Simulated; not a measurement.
## Relaxing beryllium (omega (AlB2-type))

Method: DFT, BLYP, plane waves (420 eV) with PAW, scalar-relativistic. (PAW data from PBE, frozen cores regenerated.)

k-point mesh 10×10×14, Fermi-Dirac smearing 0.1 eV, no spin polarisation. Cell and atoms relax.

Starting structure:

```xyz
3
Lattice="3.5790 0.0000 0.0000 -1.7895 3.0995 0.0000 0.0000 0.0000 2.1939" Properties=species:S:1:pos:R:3 pbc="T T T"
Be    0.0000    0.0000    0.0000
Be    0.0000    2.0664    1.0970
Be    1.7895    1.0332    1.0970
```

Problem. What cell does the relaxation end in?

Solution. P6/mmm with a = 3.568 Å, c = 2.206 Å (c/a = 0.618); 8.11 Å³ per atom against 8.11 at the start (-0.1 %).

Problem. How much energy does the relaxation gain?

Solution. 0.4 meV per atom.

Timing: the BLYP relaxation behind this (3 atoms in its input) took 1.3 s on 2 threads of Intel Xeon 6975P-C (Granite Rapids). The host was shared with other jobs. The program was a development build.
